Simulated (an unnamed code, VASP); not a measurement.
# Two plane-wave programs on BeSe

```xyz
2
Lattice="0.0000 2.5212 2.5212 2.5212 0.0000 2.5212 2.5212 2.5212 0.0000" Properties=species:S:1:pos:R:3 pbc="T T T"
Be    0.0000    0.0000    0.0000
Se    1.2606    1.2606    1.2606
```

The cell was built by a generator and needn't be a form met in nature.

Alike in both runs: task relaxation of cell and atoms; functional PBE; k mesh 6 × 6 × 6; no spin polarisation.

|  | VASP | unnamed code |
| --- | --- | --- |
| version | VASP 6.6.1 | unnamed code |
| potentials or method | VASP PAW PBE potentials, release 64 (Be, Se) | PAW plane waves |
| plane-wave cutoff (eV) | 600 | 420 |
| occupations | methfessel-paxton of order 1, width 0.1 eV | cold, width 0.1 eV |
| valence electrons in the cell | 8 | 18 |

|  | VASP | unnamed code | unnamed code less VASP |
| --- | --- | --- | --- |
| gap on the k mesh at the Fermi level, each at its own relaxed structure (eV) | 2.67 | 2.67 | +0.006 |
| relaxed volume (Å³/atom) | 17.40 | 17.36 | -0.039 |
| relaxed cell length with the largest relative difference (Å) | 3.664 | 3.662 | -0.0027 |
| energy change over the relaxation (meV/atom) | -29 | -27 | +1.8 |

The two sets of potentials don't hold the same shells in valence.

A k mesh can miss the band edges.

Time and hardware:

- unnamed code: 3.6 s of wall time on 1 thread of an Arm Neoverse V2, started by `dft run input.yaml --threads 1 --pin off --max-ram 2560MiB --backend cpu --events-out ev --progress --plain --runs-dir out`.

Each time is that of a single run on a shared host, so it is rough. The unnamed code's time covers its whole relaxation, of 5 steps. The unnamed code was a development build. These times show the scale of the cost.
